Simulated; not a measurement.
Computed with DFT PBE, scalar-relativistic, plane waves, PAW. Settings: cutoff 420 eV, Γ-centred meshes spaced at most about 0.3 Å⁻¹, and about 0.25 Å⁻¹ or finer for metals (2π included), Gaussian smearing. Spin is collinear.

These are static total energies at zero pressure.

Task: Order these relaxed structures of ScTi4Sn by energy, lowest first, with the energy over the lowest of them.
A.
(parallel moments up to 0.3 μB)
```xyz
6
Lattice="3.5934 0.0000 0.0000 0.0000 3.5934 0.0000 0.0000 0.0000 10.1271" Properties=species:S:1:pos:R:3 pbc="T T T"
Ti    0.0000    1.7967    2.6728
Ti    1.7967    0.0000    2.6728
Ti    0.0000    1.7967    7.4543
Ti    1.7967    0.0000    7.4543
Sc    1.7967    1.7967    0.0000
Sn    0.0000    0.0000    5.0635
```

B.
(parallel moments up to 0.7 μB)
```xyz
6
Lattice="0.0000 3.8779 3.8779 3.8779 0.0000 3.8779 3.8779 3.8779 0.0000" Properties=species:S:1:pos:R:3 pbc="T T T"
Sc    3.8779    3.8779    3.8779
Ti    2.8881    2.8881    0.9898
Ti    2.8881    0.9898    2.8881
Ti    0.9898    2.8881    2.8881
Ti    0.9898    0.9898    0.9898
Sn    5.8168    5.8168    5.8168
```

Result: B (0 meV/atom), A (468 meV/atom). Forms: B F-43m; A P4/mmm. Counting all near atoms (those within 1.25 times the shortest distance at each site; a plus sign parts nearer from farther groups): B has Sc 16, Ti 6+6, Sn 16; A has Sc 8+4, Ti 4+2, Sn 8+4. Both come from invented guesses.

The magnetic state reached may not be the lowest. Cells relaxed within their symmetry can be saddle points. Some structure types and database cells were kept out of the candidates from the start, so a known form may be missing.
